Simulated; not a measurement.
## ³³S NMR of the central transition in GeS2 under strain

Cell: an entry of the Crystallography Open Database (COD), relaxed with PBE at fixed cell and then changed (z stretched by 1 %, ions relaxed).

```
CELL_PARAMETERS angstrom
0.00000 11.17000 3.46430
5.83000 0.00000 3.46430
5.83000 11.17000 0.00000
ATOMIC_POSITIONS crystal
Ge 0.00518 0.00518 0.99482
Ge 0.25518 0.25518 0.24482
Ge 0.00285 0.97273 0.27478
Ge 0.97273 0.00285 0.74964
Ge 0.50036 0.97522 0.27727
Ge 0.97522 0.50036 0.24715
S 0.23232 0.17542 0.91838
S 0.17542 0.23232 0.67387
S 0.57613 0.33162 0.07458
S 0.33162 0.57613 0.01768
S 0.66087 0.02370 0.30155
S 0.02370 0.66087 0.01388
S 0.23612 0.94845 0.22630
S 0.94845 0.23612 0.58913
S 0.75400 0.61692 0.50250
S 0.61692 0.75400 0.12658
S 0.12342 0.74750 0.63308
S 0.74750 0.12342 0.49600
```

Atoms are numbered from 1 in the order listed; like atoms form one site, named after its first atom.

The numbers come from a DFT calculation (PBE, plane waves and PAW, scalar-relativistic, 420 eV cutoff, Γ-centred 6×6×6 k-points, Fermi–Dirac smearing 0.02 eV).

³³S has I = 3/2 and Q = -69.40 mb (Pyykkö 2018); at 21.1 T its Larmor frequency is ν₀ = 69.0 MHz. Only the quadrupole interaction is simulated: positions count from each site's isotropic chemical shift, and shift anisotropy, dipolar and J coupling are left out.

Task: Give C_Q, η, the quadrupolar product P_Q = |C_Q|(1 + η²/3)^½, the second-order isotropic shift and the breadth of the pattern (static powder) for each S site.

Result: 

```csv
site,first shell,C_Q (MHz),η,P_Q (MHz),δ_QIS (ppm),breadth (kHz)
S7,"2 Ge at 2.24–2.25 Å, angle 99°",31.8,0.41,32.7,-5608,2608
S11,"2 Ge at 2.23–2.25 Å, angle 100°",34.0,0.42,35.0,-6418,3001
S15,"2 Ge at 2.23–2.24 Å, angle 101°",32.5,0.37,33.2,-5794,2656
```

δ_QIS = −(ν_Q²/30ν₀²)[I(I+1) − 3/4](1 + η²/3) × 10⁶ ppm with ν_Q = 3|C_Q|/[2I(2I−1)]; it falls as 1/B₀² in ppm, and the breadth as 1/B₀ in kHz.

At S7, S11 and S15 V_zz stands upright on the plane of its two bonds (within 3°) in each case.

With ν_Q/ν₀ up to 0.25, terms beyond second order are no longer negligible.

The database positions were far from equilibrium, so the relaxed structure may not be the compound's real one.

The relaxation (4 steps) took 1.9 min of wall time (7.2 min of CPU time) and 2.6 GiB at its peak, on 4 threads of Intel Xeon Platinum 8488C (Sapphire Rapids) (x86_64; 16 cores open to the job, memory cap 8.0 GiB, no GPU), a shared host with a load of 0.4 a core.
